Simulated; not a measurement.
# Li started on a Nb site next to Li started on a Nb site in cubic perovskite KNbO3, 40 atoms, charge 0

Level of theory: DFT, PBEsol, PAW, plane waves.

The input as it was run:

```yaml
crystal:
  lattice:
    - [7.972960, 0.000000, 0.000000]
    - [0.000000, 7.972960, 0.000000]
    - [0.000000, 0.000000, 7.972960]
  atoms:
    - { symbol: K, position: [0.000451, 0.999574, 0.998769] }
    - { symbol: K, position: [0.001510, 0.000477, 0.503083] }
    - { symbol: K, position: [0.000005, 0.498092, 0.001763] }
    - { symbol: K, position: [0.998348, 0.499685, 0.501846] }
    - { symbol: K, position: [0.500414, 0.000985, 0.000183] }
    - { symbol: K, position: [0.505445, 0.998485, 0.499327] }
    - { symbol: K, position: [0.497287, 0.502245, 0.996933] }
    - { symbol: K, position: [0.497435, 0.499012, 0.497456] }
    - { symbol: Li, position: [0.243689, 0.249240, 0.249089] }
    - { symbol: Li, position: [0.246135, 0.249069, 0.752432] }
    - { symbol: Nb, position: [0.250621, 0.748702, 0.247876] }
    - { symbol: Nb, position: [0.250134, 0.752666, 0.751780] }
    - { symbol: Nb, position: [0.750754, 0.249322, 0.250903] }
    - { symbol: Nb, position: [0.747933, 0.252199, 0.753253] }
    - { symbol: Nb, position: [0.748196, 0.750653, 0.246770] }
    - { symbol: Nb, position: [0.749680, 0.750988, 0.751631] }
    - { symbol: O, position: [0.250695, 0.250468, 0.999521] }
    - { symbol: O, position: [0.248095, 0.246798, 0.499272] }
    - { symbol: O, position: [0.249957, 0.750045, 0.001852] }
    - { symbol: O, position: [0.251758, 0.749694, 0.501711] }
    - { symbol: O, position: [0.751348, 0.249301, 0.004933] }
    - { symbol: O, position: [0.750718, 0.254622, 0.499478] }
    - { symbol: O, position: [0.750679, 0.749138, 0.998957] }
    - { symbol: O, position: [0.747246, 0.753699, 0.502673] }
    - { symbol: O, position: [0.999896, 0.253602, 0.245889] }
    - { symbol: O, position: [0.997738, 0.248033, 0.749789] }
    - { symbol: O, position: [0.000668, 0.748439, 0.248521] }
    - { symbol: O, position: [0.996403, 0.748609, 0.753810] }
    - { symbol: O, position: [0.495644, 0.246356, 0.246032] }
    - { symbol: O, position: [0.495873, 0.245493, 0.750228] }
    - { symbol: O, position: [0.502896, 0.749911, 0.249682] }
    - { symbol: O, position: [0.503152, 0.752039, 0.748474] }
    - { symbol: O, position: [0.251316, 0.998313, 0.252378] }
    - { symbol: O, position: [0.247581, 0.998351, 0.753260] }
    - { symbol: O, position: [0.253809, 0.503466, 0.251549] }
    - { symbol: O, position: [0.246640, 0.502621, 0.751200] }
    - { symbol: O, position: [0.749961, 0.002025, 0.248797] }
    - { symbol: O, position: [0.749764, 0.003183, 0.748012] }
    - { symbol: O, position: [0.751946, 0.503910, 0.253835] }
    - { symbol: O, position: [0.747575, 0.501582, 0.748263] }
  symmetry: { detect: false }
kpoints:
  mp_grid: { grid: [1, 1, 1], shift: [0.25, 0.25, 0.25] }
hamiltonian:
  xc: pbesol
scf:
  occupations: { method: fermi_dirac, width: 0.01 }
relax:
  f_tol: 0.03
  max_steps: 80
  escape_saddle: false
  adjacent_minimum: "off"
output:
  forces: true
  eigenvalues: true
  populations: true
  write_density: true
  write_potential: true
  elf: true
  volumetric_format: npy
```

Launch command:

```sh
dft run in.yaml --threads 8 --pin off --max-ram 13300MiB --runs-dir r --events-out ev --progress --plain
```

The program printed, less machine lines and repeats, with […] for rows cut from tables:

```
Pseudopotentials: kind: paw
Functional definition: PBEsol
  exchange = pbesol_x
  correlation = pbesol_c
Crystal: 40 atoms, lattice volume = 506.826 Å³
Basis set: ecut = 420 eV, 9843 PW (Γ), exchange–correlation on 108×108×108 points (8 copies of the dense FFT grid, shifted against one another)
Bands: 190, of which v1, the nominal top of the filled ones, is band 150 counted from 1 (149 counted from 0)
Symmetry: 1 space group operations
k-points: 1
Non-local potential: K, projectors of the file, l = 0: 3, l = 1: 2, l = 2: 2
Non-local potential: Li, projectors of the file, l = 0: 3, l = 1: 2, l = 2: 1
Non-local potential: Nb, projectors of the file, l = 0: 3, l = 1: 2, l = 2: 2, l = 3: 1
Non-local potential: O, projectors of the file, l = 0: 2, l = 1: 2, l = 2: 1
PAW form: soft (Blöchl's): semilocal exchange-correlation on the pseudo side does not see the compensation charge
PAW frozen core: K, regenerated for the run's functional, and the local potential with it (the file was generated under x = pbe(κ = 0.804, μ = 0.2195149727645171), c = pbe(β = 0.06672455060314922))
PAW frozen core: Nb, regenerated for the run's functional, and the local potential with it (the file was generated under x = pbe(κ = 0.804, μ = 0.2195149727645171), c = pbe(β = 0.06672455060314922))
PAW frozen core: O, regenerated for the run's functional, and the local potential with it (the file was generated under x = pbe(κ = 0.804, μ = 0.2195149727645171), c = pbe(β = 0.06672455060314922))
PAW one-centre angular grid: K, 110 points (default); XC on 64 Gauss nodes
[…]
Initial density: superposition of atomic densities (neutral atoms: chi_scale 0, normalization atom), corrected by the library's trained network
Initial wavefunctions: pseudopotential atomic-orbital guess
Functional: x = pbesol(κ = 0.804, μ = 0.12345679012345678), c = pbesol(β = 0.046)
SCF iter   1: F=—  HF=-52984.946873 eV  |F-HF|=—  |Δ(HF+E_count)|=         —  Δρ=4.34e-2  dr2=1.40e1  ethr=1.77e-3  ⟨swp⟩=6.0  Hψ=798  notcnv=0  defer=5
[…]
SCF iter   2: F=—  HF=-52985.390568 eV  |F-HF|=—  |Δ(HF+E_count)|=   4.44e-1  Δρ=5.56e-2  dr2=1.75e1  ethr=1.77e-3  ⟨swp⟩=2.0  Hψ=295  notcnv=0  defer=30
[…]
SCF 1 converged in 16 iterations: F = -52984.190891 eV  dr2 = 1.65e-5
[…]
relax step   1: F+E_penalty+E_count = -52984.19089115 eV  Δ(F+E_penalty+E_count) = +0.000e0 eV  max|allowed force component| = 1.560e0 eV/Å  Δτ_max = 0.0000 Å  (16 SCF iters, dr2 threshold 2.25e-5 eV, accepted)
Initial density: handed on by an earlier stage of this run
Initial wavefunctions: those handed on with the density
[…]
[…]
relax step   2: F+E_penalty+E_count = -52984.82554240 eV  Δ(F+E_penalty+E_count) = -6.347e-1 eV  max|allowed force component| = 7.346e-1 eV/Å  Δτ_max = 0.1952 Å  (22 SCF iters, dr2 threshold 1.00e-4 eV, accepted)
[…]
relax step   3: F+E_penalty+E_count = -52984.66133127 eV  Δ(F+E_penalty+E_count) = +1.642e-1 eV  max|allowed force component| = 5.186e-1 eV/Å  Δτ_max = 0.2000 Å  (11 SCF iters, dr2 threshold 3.37e-5 eV, rejected (line search))
[…]
relax step   4: F+E_penalty+E_count = -52984.93953680 eV  Δ(F+E_penalty+E_count) = -1.140e-1 eV  max|allowed force component| = 1.262e-1 eV/Å  Δτ_max = 0.0575 Å  (18 SCF iters, accepted)
[…]
relax step   5: F+E_penalty+E_count = -52984.95264462 eV  Δ(F+E_penalty+E_count) = -1.311e-2 eV  max|allowed force component| = 3.017e-1 eV/Å  Δτ_max = 0.1000 Å  (17 SCF iters, dr2 threshold 9.95e-7 eV, accepted)
[…]
relax step   6: F+E_penalty+E_count = -52984.96686879 eV  Δ(F+E_penalty+E_count) = -1.422e-2 eV  max|allowed force component| = 1.554e-1 eV/Å  Δτ_max = 0.0287 Å  (13 SCF iters, dr2 threshold 5.69e-6 eV, accepted)
[…]
relax step   7: F+E_penalty+E_count = -52984.97951611 eV  Δ(F+E_penalty+E_count) = -1.265e-2 eV  max|allowed force component| = 1.205e-1 eV/Å  Δτ_max = 0.0620 Å  (12 SCF iters, dr2 threshold 6.41e-6 eV, accepted)
[…]
relax step   8: F+E_penalty+E_count = -52984.98738923 eV  Δ(F+E_penalty+E_count) = -7.873e-3 eV  max|allowed force component| = 1.538e-1 eV/Å  Δτ_max = 0.0339 Å  (11 SCF iters, dr2 threshold 3.85e-6 eV, accepted)
[…]
relax step   9: F+E_penalty+E_count = -52985.07462804 eV  Δ(F+E_penalty+E_count) = -8.724e-2 eV  max|allowed force component| = 5.283e-1 eV/Å  Δτ_max = 0.1953 Å  (14 SCF iters, dr2 threshold 1.42e-5 eV, accepted)
[…]
relax step  10: F+E_penalty+E_count = -52985.46035292 eV  Δ(F+E_penalty+E_count) = -3.857e-1 eV  max|allowed force component| = 1.491e0 eV/Å  Δτ_max = 0.1905 Å  (22 SCF iters, dr2 threshold 1.00e-4 eV, accepted)
[…]
relax step  11: F+E_penalty+E_count = -52986.68538518 eV  Δ(F+E_penalty+E_count) = -1.225e0 eV  max|allowed force component| = 2.842e0 eV/Å  Δτ_max = 0.1945 Å  (18 SCF iters, dr2 threshold 1.00e-4 eV, accepted)
[…]
relax step  12: F+E_penalty+E_count = -52989.21577684 eV  Δ(F+E_penalty+E_count) = -2.530e0 eV  max|allowed force component| = 3.019e0 eV/Å  Δτ_max = 0.1944 Å  (19 SCF iters, dr2 threshold 1.00e-4 eV, accepted)
[…]
relax step  13: F+E_penalty+E_count = -52989.67179928 eV  Δ(F+E_penalty+E_count) = -4.560e-1 eV  max|allowed force component| = 5.037e0 eV/Å  Δτ_max = 0.1952 Å  (22 SCF iters, dr2 threshold 1.00e-4 eV, accepted)
[…]
relax step  14: F+E_penalty+E_count = -52990.31561134 eV  Δ(F+E_penalty+E_count) = -6.438e-1 eV  max|allowed force component| = 1.262e0 eV/Å  Δτ_max = 0.1950 Å  (17 SCF iters, dr2 threshold 1.00e-4 eV, accepted)
[…]
relax step  15: F+E_penalty+E_count = -52990.34724833 eV  Δ(F+E_penalty+E_count) = -3.164e-2 eV  max|allowed force component| = 1.736e0 eV/Å  Δτ_max = 0.1274 Å  (19 SCF iters, dr2 threshold 1.00e-4 eV, accepted)
[…]
relax step  16: F+E_penalty+E_count = -52990.84541909 eV  Δ(F+E_penalty+E_count) = -4.982e-1 eV  max|allowed force component| = 7.282e-1 eV/Å  Δτ_max = 0.2000 Å  (15 SCF iters, dr2 threshold 1.00e-4 eV, accepted)
[…]
relax step  17: F+E_penalty+E_count = -52991.05740792 eV  Δ(F+E_penalty+E_count) = -2.120e-1 eV  max|allowed force component| = 1.135e0 eV/Å  Δτ_max = 0.1950 Å  (16 SCF iters, dr2 threshold 9.33e-5 eV, accepted)
[…]
relax step  18: F+E_penalty+E_count = -52991.31838541 eV  Δ(F+E_penalty+E_count) = -2.610e-1 eV  max|allowed force component| = 1.085e0 eV/Å  Δτ_max = 0.1932 Å  (17 SCF iters, dr2 threshold 1.00e-4 eV, accepted)
[…]
relax step  19: F+E_penalty+E_count = -52991.59680752 eV  Δ(F+E_penalty+E_count) = -2.784e-1 eV  max|allowed force component| = 1.274e0 eV/Å  Δτ_max = 0.1948 Å  (22 SCF iters, dr2 threshold 1.00e-4 eV, accepted)
[…]
relax step  20: F+E_penalty+E_count = -52991.64139278 eV  Δ(F+E_penalty+E_count) = -4.459e-2 eV  max|allowed force component| = 6.676e-1 eV/Å  Δτ_max = 0.1046 Å  (18 SCF iters, dr2 threshold 1.00e-4 eV, accepted)
[…]
relax step  21: F+E_penalty+E_count = -52991.84071718 eV  Δ(F+E_penalty+E_count) = -1.993e-1 eV  max|allowed force component| = 1.043e0 eV/Å  Δτ_max = 0.2000 Å  (15 SCF iters, dr2 threshold 1.00e-4 eV, accepted)
[…]
relax step  22: F+E_penalty+E_count = -52992.04251427 eV  Δ(F+E_penalty+E_count) = -2.018e-1 eV  max|allowed force component| = 1.100e0 eV/Å  Δτ_max = 0.1955 Å  (11 SCF iters, dr2 threshold 1.00e-4 eV, accepted)
[…]
relax step  23: F+E_penalty+E_count = -52992.39265559 eV  Δ(F+E_penalty+E_count) = -3.501e-1 eV  max|allowed force component| = 8.956e-1 eV/Å  Δτ_max = 0.1974 Å  (8 SCF iters, dr2 threshold 1.00e-4 eV, accepted)
preconditioner: auto → Resta (q_TF=auto, 2.500 Å⁻¹)  ε∞=4.7  [insulator: Δε(μ)=1.494 eV  Ē_g=13.124 eV  σ=0.010 eV  W_gap=1.00  n_scr=146 (ndim 8)  ℏωp=25.1 eV  f_vac=0.040  D(μ)=0.00/eV (n_scr^D=0)  ε∞_Penn≈4.7]
relax step  24: F+E_penalty+E_count = -52992.40279942 eV  Δ(F+E_penalty+E_count) = -1.014e-2 eV  max|allowed force component| = 2.879e0 eV/Å  Δτ_max = 0.1959 Å  (7 SCF iters, dr2 threshold 1.00e-4 eV, accepted)
preconditioner: auto → Resta (q_TF=auto, 2.500 Å⁻¹)  ε∞=4.7  [insulator: Δε(μ)=2.103 eV  Ē_g=13.033 eV  σ=0.010 eV  W_gap=1.00  n_scr=146 (ndim 8)  ℏωp=25.1 eV  f_vac=0.039  D(μ)=0.00/eV (n_scr^D=0)  ε∞_Penn≈4.7]
relax step  25: F+E_penalty+E_count = -52992.54905044 eV  Δ(F+E_penalty+E_count) = -1.463e-1 eV  max|allowed force component| = 8.537e-1 eV/Å  Δτ_max = 0.1553 Å  (7 SCF iters, dr2 threshold 1.00e-4 eV, accepted)
preconditioner: auto → Resta (q_TF=auto, 2.500 Å⁻¹)  ε∞=4.7  [insulator: Δε(μ)=2.044 eV  Ē_g=13.046 eV  σ=0.010 eV  W_gap=1.00  n_scr=146 (ndim 8)  ℏωp=25.1 eV  f_vac=0.039  D(μ)=0.00/eV (n_scr^D=0)  ε∞_Penn≈4.7]
relax step  26: F+E_penalty+E_count = -52992.65017824 eV  Δ(F+E_penalty+E_count) = -1.011e-1 eV  max|allowed force component| = 6.176e-1 eV/Å  Δτ_max = 0.1867 Å  (7 SCF iters, dr2 threshold 6.41e-5 eV, accepted)
preconditioner: auto → Resta (q_TF=auto, 2.500 Å⁻¹)  ε∞=4.7  [insulator: Δε(μ)=1.970 eV  Ē_g=13.039 eV  σ=0.010 eV  W_gap=1.00  n_scr=146 (ndim 8)  ℏωp=25.1 eV  f_vac=0.039  D(μ)=0.00/eV (n_scr^D=0)  ε∞_Penn≈4.7]
relax step  27: F+E_penalty+E_count = -52992.58446385 eV  Δ(F+E_penalty+E_count) = +6.571e-2 eV  max|allowed force component| = 3.876e-1 eV/Å  Δτ_max = 0.2000 Å  (8 SCF iters, dr2 threshold 3.35e-5 eV, rejected (line search))
preconditioner: auto → Resta (q_TF=auto, 2.500 Å⁻¹)  ε∞=4.7  [insulator: Δε(μ)=2.038 eV  Ē_g=13.047 eV  σ=0.010 eV  W_gap=1.00  n_scr=146 (ndim 8)  ℏωp=25.1 eV  f_vac=0.039  D(μ)=0.00/eV (n_scr^D=0)  ε∞_Penn≈4.7]
  greatest PAW one-centre occupation: 1.000 electrons in one spin orbital (limit 2), on the Li atom at site 9 (counted from 0), in its partial waves of l = 0
relax step  28: F+E_penalty+E_count = -52992.69504565 eV  Δ(F+E_penalty+E_count) = -4.487e-2 eV  max|allowed force component| = 1.249e-1 eV/Å  Δτ_max = 0.0499 Å  (11 SCF iters, accepted)
[…]
preconditioner: auto → Resta (q_TF=auto, 2.500 Å⁻¹)  ε∞=4.7  [insulator: Δε(μ)=2.069 eV  Ē_g=13.042 eV  σ=0.010 eV  W_gap=1.00  n_scr=146 (ndim 8)  ℏωp=25.1 eV  f_vac=0.040  D(μ)=0.00/eV (n_scr^D=0)  ε∞_Penn≈4.7]
[…]
SCF 29 converged in 7 iterations: F = -52992.698282 eV  dr2 = 8.91e-7
relax step  29: F+E_penalty+E_count = -52992.69828158 eV  Δ(F+E_penalty+E_count) = -3.236e-3 eV  max|allowed force component| = 6.458e-2 eV/Å  Δτ_max = 0.0317 Å  (7 SCF iters, dr2 threshold 9.75e-7 eV, accepted)
[…]
preconditioner: auto → Resta (q_TF=auto, 2.500 Å⁻¹)  ε∞=4.7  [insulator: Δε(μ)=2.093 eV  Ē_g=13.039 eV  σ=0.010 eV  W_gap=1.00  n_scr=146 (ndim 8)  ℏωp=25.1 eV  f_vac=0.040  D(μ)=0.00/eV (n_scr^D=0)  ε∞_Penn≈4.7]
[…]
SCF iter   7: F=—  HF=-52992.701393 eV  |F-HF|=—  |Δ(HF+E_count)|=   3.75e-7  Δρ=6.52e-6  dr2=2.14e-7  ethr=3.35e-10  ⟨swp⟩=2.0  Hψ=272  notcnv=0  defer=34
SCF iter   8: F=-52992.701393 eV  HF=-52992.701393 eV  |F-HF|=1.52e-8  |Δ(HF+E_count)|=   4.66e-8  Δρ=3.28e-6  dr2=5.62e-8  ethr=3.33e-11  ⟨swp⟩=16.0  Hψ=1334  notcnv=0
SCF 30 converged in 8 iterations: F = -52992.701393 eV  dr2 = 5.62e-8
relax step  30: F+E_penalty+E_count = -52992.70139339 eV  Δ(F+E_penalty+E_count) = -3.112e-3 eV  max|allowed force component| = 9.419e-3 eV/Å  Δτ_max = 0.0113 Å  (8 SCF iters, accepted)
SCF converged after 8 iterations
Free energy (F): -52992.701393 eV
Harris-Foulkes:  -52992.701393 eV  (|F-HF|=1.52e-8)
Internal energy: -52992.701393 eV  (E = F + TS)
E sigma→0 (E₀):  -52992.701393 eV
Fermi energy:    8.783611 eV
--- Per-component energies (eV) ---
  E_band       = -1860.136270
  E_kinetic    = 8648.169709
  E_local      = -19137.959401  (includes V_loc(G=0)·N_el)
  E_nonlocal   = 1900.839202
  E_hartree    = 6673.738731
  E_xc         = -3894.360159
  E_vxc        = -4868.560103  (∫ρ·V_xc dr)
  E_paw        = -27881.611628  (= ΣΔE_a)
  E_vpaw       = -1750.166067  (= ΣTr[D̂ρ^β])
  E_aug_tail   = 0.058075  (compensation charges beyond the density's cutoff)
  E_ewald      = -19304.418167
  E_core_change = 2.842245  (= ΣΔE_core)
  E_smearing   = -0.000000  (= −TS)
  E_closure    = -0.000000  (closes the sum)
  Σ components = -52992.701393   (vs F -52992.701393, Δ=0.00e0)
--- Forces (eV/Å), atoms counted from 1 ---
  atom   1  K     -0.00126511    -0.00093867     0.00118219
  atom   2  K      0.00022938     0.00118874     0.00169269
  atom   3  K     -0.00310006     0.00083989     0.00621141
  atom   4  K     -0.00191140    -0.00049663     0.00782043
  atom   5  K     -0.00127247    -0.00352433     0.00675356
  atom   6  K     -0.00211814    -0.00270882     0.00528339
  atom   7  K      0.00006230     0.00011320     0.00267723
  atom   8  K      0.00053147    -0.00007792     0.00254803
  atom   9  Li    -0.00044298    -0.00020107    -0.00841498
  atom  10  Li     0.00054417     0.00049088    -0.00864555
  atom  11  Nb    -0.00317007     0.00552535    -0.00630882
  atom  12  Nb    -0.00201251     0.00759027    -0.00431346
  atom  13  Nb     0.00794687    -0.00184569    -0.00700522
  atom  14  Nb     0.00617663     0.00048712    -0.00743461
  atom  15  Nb     0.00258721     0.00630790     0.00313080
  atom  16  Nb     0.00296872     0.00522053     0.00424362
  atom  17  O      0.00220706    -0.00061751     0.00759078
  atom  18  O     -0.00130716     0.00230102     0.00941408
  atom  19  O      0.00275260    -0.00291617    -0.00130775
  atom  20  O      0.00200408    -0.00024238    -0.00024479
  atom  21  O     -0.00237660     0.00047699     0.00201460
  atom  22  O      0.00033685    -0.00074196    -0.00350707
  atom  23  O      0.00228493     0.00290422     0.00218678
  atom  24  O      0.00393652     0.00095201    -0.00014219
  atom  25  O     -0.00337992    -0.00029437     0.00081311
  atom  26  O     -0.00883219     0.00404442    -0.00269159
  atom  27  O      0.00102685    -0.00234645    -0.00193484
  atom  28  O      0.00030183    -0.00157207    -0.00258634
  atom  29  O     -0.00419595    -0.00076252     0.00423090
  atom  30  O     -0.00474129     0.00265053     0.00484632
  atom  31  O      0.00096450     0.00042950    -0.00586173
  atom  32  O     -0.00075480    -0.00137737    -0.00447057
  atom  33  O     -0.00060815    -0.00507603    -0.00270300
  atom  34  O      0.00062705    -0.00810485    -0.00227514
  atom  35  O      0.00294771    -0.00335259     0.00480712
  atom  36  O      0.00335230    -0.00467139     0.00443791
  atom  37  O     -0.00247532     0.00240203    -0.00176357
  atom  38  O     -0.00304092    -0.00007364    -0.00203250
  atom  39  O      0.00198084     0.00032887    -0.00414171
  atom  40  O      0.00096081    -0.00222044    -0.00429406
  max |Σ_I F_I| component: 2.74e-4 eV/Å
--- Band table (eV) ---
  k-point 0: bands = ["-47.2739", "-47.2722", "-47.1829", "-47.1820", "-47.1813", "-47.1803", "-35.2815", "-35.2812", "-23.6038", "-23.5627", "-23.5603", "-23.5576", "-23.5559", "-23.5469", "-23.5453", "-23.5420", "-23.5348", "-23.4953", "-23.4496", "-23.4488", "-23.4055", "-23.4051", "-23.4011", "-23.4009", "-23.3495", "-23.3490", "-20.3014", "-20.2899", "-20.1011", "-20.0994", "-20.0886", "-20.0 …
--- Relaxed structure (30 steps of the walk, 28 accepted, 0 SCFs on fresh bases) ---
  F+E_penalty+E_count = -52992.70139339 eV   max|allowed force component| = 9.419e-3 eV/Å
  atoms:
    - { symbol: K, position: [-0.021245254259392176, 0.9794741050358091, 1.0276006740058667] }
    - { symbol: K, position: [-0.021249118953386426, -0.02053483241029128, 0.5275697286841674] }
    - { symbol: K, position: [0.008388351611293969, 0.4940160614659022, 0.007851934857540476] }
    - { symbol: K, position: [1.008338932954158, 0.4940557436437528, 0.5078140216797242] }
    - { symbol: K, position: [0.4932870004599438, 0.009158224481352846, 0.007886385993427685] }
    - { symbol: K, position: [0.49332753085819475, 1.009107308628852, 0.5079549403933864] }
    - { symbol: K, position: [0.5021454150968275, 0.5029200967287019, 1.007587411236201] }
    - { symbol: K, position: [0.5021146428610561, 0.5029168390111723, 0.5076158163004953] }
    - { symbol: Li, position: [0.2897081959455466, 0.29048616375350844, 0.23010020336699882] }
    - { symbol: Li, position: [0.2897206483140687, 0.29045041483710027, 0.7301344746757028] }
    - { symbol: Nb, position: [0.2420956682907221, 0.7458088312327379, 0.2662249771880062] }
    - { symbol: Nb, position: [0.24208532983920103, 0.7458110822951209, 0.7662291640329191] }
    - { symbol: Nb, position: [0.745022813510959, 0.24283468639262815, 0.2663401952068075] }
    - { symbol: Nb, position: [0.7450639963179745, 0.24282123571938272, 0.76634571492899] }
    - { symbol: Nb, position: [0.7423895406787955, 0.7431221063065752, 0.25561105820289926] }
    - { symbol: Nb, position: [0.7423867714099739, 0.7431417254022726, 0.7556119978246525] }
    - { symbol: O, position: [0.1472958911542623, 0.14822759953795225, 0.8399376015629393] }
    - { symbol: O, position: [0.14730965545127378, 0.1481815606573317, 0.3398379328274485] }
    - { symbol: O, position: [0.2542736318348972, 0.7730642506085927, 0.012338818543415328] }
    - { symbol: O, position: [0.25428849567535977, 0.7730011709953746, 0.5123342414134484] }
    - { symbol: O, position: [0.7722865084149327, 0.2551377376357204, 0.012279586312236563] }
    - { symbol: O, position: [0.7722409120825717, 0.25513189919127227, 0.5123040396650793] }
    - { symbol: O, position: [0.7475862222022677, 0.7483626455488128, 1.0171304621286983] }
    - { symbol: O, position: [0.7475425672394767, 0.7484340855667041, 0.5171350354075265] }
    - { symbol: O, position: [1.030227994821581, 0.2392888233927603, 0.2346968501468846] }
    - { symbol: O, position: [1.0302897071698875, 0.23932411009239934, 0.7347980407020055] }
    - { symbol: O, position: [0.0013321027760603683, 0.7558159159275255, 0.26894075811734797] }
    - { symbol: O, position: [1.0013553898122003, 0.7557769563678456, 0.7689227053726161] }
    - { symbol: O, position: [0.5186070376694849, 0.25841900363872905, 0.25742262303388935] }
    - { symbol: O, position: [0.5186370605965317, 0.2582977627141636, 0.757441151575803] }
    - { symbol: O, position: [0.5028123776182579, 0.7631606352458017, 0.26614569615775074] }
    - { symbol: O, position: [0.5028330062147026, 0.7632671761719649, 0.7661363615800076] }
    - { symbol: O, position: [0.2385939493782787, 1.0311111034352152, 0.23493648182412177] }
    - { symbol: O, position: [0.23856767236745013, 1.0311579365727894, 0.7349848192369081] }
    - { symbol: O, position: [0.2574493657167643, 0.5193758555434376, 0.2574446575228473] }
    - { symbol: O, position: [0.25752225676657003, 0.5193842041218096, 0.757501169045495] }
    - { symbol: O, position: [0.7549576704830416, 0.0021357041325936474, 0.26890439948267153] }
    - { symbol: O, position: [0.7550705545026873, 0.002145149619633861, 0.7689407362049415] }
    - { symbol: O, position: [0.7623718682083237, 0.5036353669485141, 0.2661238990818345] }
    - { symbol: O, position: [0.7623626369072022, 0.5036655538084784, 0.7660932344763008] }
--- Löwdin populations: 40 sites ---
  site symbol       q [e]
     0      K      8.2043
     1      K      8.2043
[…]
    38      O      6.6890
    39      O      6.6890
  spilling = 0.005608 (of n_electrons = 300.000000)
```

Absolute energies hang on the potentials; compare differences alone.

One k point and one spin start were run, so the state needn't be the lowest, and an added charge can sit in a band of the host.

Time: 58 s of wall time on 8 threads of an EPYC 9R45 processor, on a host shared with other runs; peak host memory 0.98 GiB.
